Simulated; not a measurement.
# ¹⁹⁷Au nuclear quadrupole resonance in Au under strain

Cell: an entry of the Crystallography Open Database (COD), relaxed with PBE at fixed cell and then changed (z compressed by 1 %, ions relaxed).

```
CELL_PARAMETERS angstrom
2.90000 0.00000 0.00000
-1.45000 2.51147 0.00000
0.00000 0.00000 4.83120
ATOMIC_POSITIONS crystal
Au 0.33333 0.66667 0.75000
Au 0.66667 0.33333 0.25000
```

Atom numbers follow the list; atoms alike are taken as one site, whose name carries the number of the first.

Method: Kohn–Sham DFT, PBE, plane waves and PAW, scalar-relativistic, 420 eV cutoff, Γ-centred 18×18×10 k-points, Fermi–Dirac smearing 0.05 eV.

¹⁹⁷Au: I = 3/2, Q = 547.0 mb (year-2017 value). Static lattice, zero field.

Question: At which frequencies do the ¹⁹⁷Au NQR lines lie?

Answer: For I = 3/2 there is one line, ν = (|C_Q|/2)(1 + η²/3)^½.

| site | atoms | V_zz (10²¹ V/m²) | C_Q (MHz) | η | line frequencies (MHz) |
| --- | --- | --- | --- | --- | --- |
| Au | 1, 2 | 0.96 | 12.7 | 0.00 | 6.35 |

An axis of threefold or higher order runs through Au, so V_zz lies along it and η is zero.

With no gap above 0.1 eV, as in a metal, the gradients can converge slowly in k. Spin–orbit coupling is left out, which by the program's warning shifts gradients at and beside heavy atoms such as Au by some per cent, and by up to a factor of two.

Cost: the run behind this (2 atoms in its input) took 12 s on one thread of Arm Neoverse V1, with a peak memory of 0.47 GiB. Command: `dft run input.yaml --threads 1 --pin off --max-ram 3072MiB --backend cpu --events-out ev --progress --plain --runs-dir out`. The host was shared with other jobs. The program was a development build.
